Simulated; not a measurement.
# Structures of Sc3V: which is lowest?

Plane-wave DFT with scalar-relativistic PAW potentials, cutoff 420 eV, Γ-centred meshes chosen by cell and gap, Gaussian smearing with energies taken to zero width. Every cell was relaxed (cell and atoms) in a run of its own, within the symmetry of its start. Functional: PBE.

Relaxed structures (starts from databases or built by putting these elements on another compound's sites):
A. Pm-3m, 4 atoms in the computed cell, a = 4.411 Å; sites (symmetry × multiplicity) Sc 4/mm.m × 3, V m-3m × 1; start: built
B. Pm-3n, 8 atoms in the computed cell, a = 5.661 Å; sites (symmetry × multiplicity) Sc -4m.2 × 6, V m-3. × 2; start: built

Task: Rank them by energy. Could pressure change the order?

Result:
```tsv
structure	group	E − E(lowest) (meV/atom)	V (Å³/atom)	gap on mesh (eV)
A	Pm-3m	0.0	21.46	0.00
B	Pm-3n	102	22.68	0.00
```

A is lowest, 102 meV/atom under B. The lowest is also the densest of these, so pressure wouldn't bring one of the others in at first order. Other structures may lie lower than all of these, and vibrations aren't counted.

Magnetic cells started from one order each; another order can shift an energy by tens of meV per atom.

Timing: of two timed runs behind this (PBE cell relaxation; inputs of 4 to 8 atoms), the shorter took 94 s of wall time and the longer 9.7 min, on one thread of Arm Neoverse V1 or Intel Xeon Platinum 8259CL (Skylake/Cascade Lake). The hosts were shared, and the program was a development build.
